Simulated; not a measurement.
The calculation used DFT PBE, scalar-relativistic, plane waves, PAW. Plane waves to 420 eV, an 8×8×2 mesh through Γ for the 12-atom cell and 0.02 eV Gaussian smearing; no spin polarisation.

Energies over the elements count from the elements' standard structures at the same level (N₂ as a molecule), with no fitted energy shifts.

Q: Give a relaxed trial structure of a tetragonal semiconductor made of Al, In and N, with a gap near 2.2 eV, a formation energy near −1.06 eV/atom and about 11 Å³ per atom, in a cell of 12 atoms. Its symmetry should be P-4m2 (No. 115).

A: Al₅InN₆, space group P-4m2 (No. 115). Al on a site of symmetry 2mm is surrounded by 4 N at 1.92 Å; Al on a site of symmetry -4m2 is surrounded by 4 N at 1.92 Å; around In lie 4 N at 2.14 Å; around N on its first site lie 4 Al at 1.92 Å; 3 more sites not described.

```cif
data_structure
_symmetry_space_group_name_H-M 'P 1'
_symmetry_Int_Tables_number 1
_cell_length_a 3.1848
_cell_length_b 3.1848
_cell_length_c 13.5460
_cell_angle_alpha 90.000
_cell_angle_beta 90.000
_cell_angle_gamma 90.000
_cell_volume 137.39
loop_
_atom_site_label
_atom_site_type_symbol
_atom_site_fract_x
_atom_site_fract_y
_atom_site_fract_z
_atom_site_occupancy
Al1 Al 0.00000 0.00000 0.84165 1
Al2 Al 0.50000 0.50000 0.00000 1
Al3 Al 0.00000 0.00000 0.15835 1
Al4 Al 0.50000 0.50000 0.31691 1
Al5 Al 0.50000 0.50000 0.68309 1
In1 In 0.00000 0.00000 0.50000 1
N1 N 0.50000 0.00000 0.07917 1
N2 N 0.00000 0.50000 0.23755 1
N3 N 0.50000 0.00000 0.39420 1
N4 N 0.00000 0.50000 0.60580 1
N5 N 0.50000 0.00000 0.76245 1
N6 N 0.00000 0.50000 0.92083 1
```

The volume per atom is 11.45 Å³. The density is 4.03 g/cm³, the energy over the elements is −1.064 eV/atom and the gap on the 8×8×2 mesh of the 12-atom cell is 2.18 eV.

The cell was found from a structure generator's guess, not taken from experiment. Other answers may fit too; this one was computed.

Kohn–Sham gaps at this level usually fall short of measured ones. Symmetry constrained the relaxation, so the result can be a saddle point.

Wall time of the runs with 12 atoms in the input, where recorded: PBE single point, 11 s; PBE cell relaxation (2 runs), 77 to 85 s each. They ran on one thread of Arm Neoverse V1. Launch command: `dft run input.yaml --threads 1 --pin off --max-ram 2560MiB --backend cpu --events-out ev --progress --plain --runs-dir out`. This isn't a like-for-like benchmark. The hosts were shared, so the times are rough. The program was a development build.
